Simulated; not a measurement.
Tetradymite As₂Te₃, relaxed with r2SCAN+rVV10. It is trigonal, R-3m (No. 166); a = 4.044 Å, c = 29.921 Å in the conventional setting, 28.25 Å³ an atom. As has 6 Te at 2.83–2.97 Å; Te has 3 As at 2.83 Å; Te has 6 As at 2.97 Å.

The axes x, y and z are those of this cell:
```yaml
crystal:
  lattice:
    - [2.02192, 1.16736, 9.97363]
    - [-2.02192, 1.16736, 9.97363]
    - [0.00000, -2.33471, 9.97363]
  atoms:
    - { symbol: As, position: [0.39482, 0.39482, 0.39482] }
    - { symbol: As, position: [0.60518, 0.60518, 0.60518] }
    - { symbol: Te, position: [0.21847, 0.21847, 0.21847] }
    - { symbol: Te, position: [0.78153, 0.78153, 0.78153] }
    - { symbol: Te, position: [0.00000, 0.00000, 0.00000] }
```

Unstrained: With r2SCAN the valence top lies at k = (0.312, 0.432, 0.432) and the conduction bottom at k = (0.318, 0.417, 0.417), 0.308 eV higher; the smallest vertical gap, at k = (0.318, 0.417, 0.417), is 0.341 eV. The HSE06 gap is indirect, 0.509 eV (k = (0.312, 0.432, 0.432) to k = (0.318, 0.417, 0.417)), below the direct gap of 0.543 eV at k = (0.318, 0.417, 0.417). Meshes: r2SCAN 8×8×8, HSE06 4×4×4. Strains are changes of length per length, and xy shears are angles. After each strain the atoms were relaxed again with r2SCAN+rVV10 within the symmetry that the strain leaves, so tilts or polar shifts that break it weren't tested; points keep the names that they have in the unstrained zone. All values are calculated for a non-magnetic cell, which may be hypothetical.

Question: Apply xy shear, engineering strain (angle) -4.0 %. How far does the gap move, against the unstrained cell?

Answer: HSE06: the gap goes from 0.509 to 0.349 eV (-0.160 eV); the edges go from (0.312, 0.432, 0.432) → (0.318, 0.417, 0.417) to (0.486, 0.339, 0.487) → (0.336, 0.436, 0.436).

Question: Estimate what uniaxial -2.0 % along z, other directions held does to the gap.

Answer: r2SCAN: the gap goes from 0.308 to 0.228 eV (-0.080 eV); the edges go from (0.312, 0.432, 0.432) → (0.318, 0.417, 0.417) to (0.315, 0.419, 0.419) → (0.314, 0.414, 0.414). HSE06: the gap goes from 0.509 to 0.423 eV (-0.086 eV); the edges go from (0.312, 0.432, 0.432) → (0.318, 0.417, 0.417) to (0.315, 0.419, 0.419) → (0.314, 0.414, 0.414).

Question: For epitaxial +1.0 % in the xy plane, how far does the free direction move, and what happens to the gap?

Answer: The normal strain at zero normal stress is -1.28 %, 1.28 of the in-plane strain with the sign turned. r2SCAN: the gap goes from 0.308 to 0.252 eV (-0.056 eV); the edges go from (0.312, 0.432, 0.432) → (0.318, 0.417, 0.417) to (0.312, 0.422, 0.422) → (0.314, 0.415, 0.415). HSE06: the gap goes from 0.509 to 0.450 eV (-0.059 eV); the edges go from (0.312, 0.432, 0.432) → (0.318, 0.417, 0.417) to (0.312, 0.422, 0.422) → (0.314, 0.415, 0.415).

Question: Apply isotropic +5.0 % on every length. How far does the gap move, against the unstrained cell?

Answer: r2SCAN: the gap goes from 0.308 to 0.418 eV (+0.110 eV); the edges go from (0.312, 0.432, 0.432) → (0.318, 0.417, 0.417) to (0.245, 0.406, 0.409) → Γ. HSE06: the gap goes from 0.509 to 0.616 eV (+0.107 eV); the edges go from (0.312, 0.432, 0.432) → (0.318, 0.417, 0.417) to (0.245, 0.406, 0.409) → Γ.

Spin-orbit coupling is left out, which matters wherever the heavy atoms make up the band edges.

Where an edge lies off the special points, it is a point of the mesh or the k point where a search put PBE's edge or least direct gap, reused for the other functionals, whose own edges may lie a little apart.

Coordinates of k points refer to the reciprocal vectors of the primitive cell of the runs.

Wall time of the runs with 5 atoms in the input: r2SCAN single point (4 runs), 13 to 16 s each; HSE06 single point (5 runs), 2.7 to 6.7 min each. They ran on 2 threads of Intel Xeon 6975P-C (Granite Rapids). Launch command: `dft run input.yaml --threads 2 --pin off --max-ram 2211MiB --backend cpu --events-out ev --progress --plain --runs-dir out`. This isn't a like-for-like benchmark. The hosts were shared with other jobs. The program was a development build.
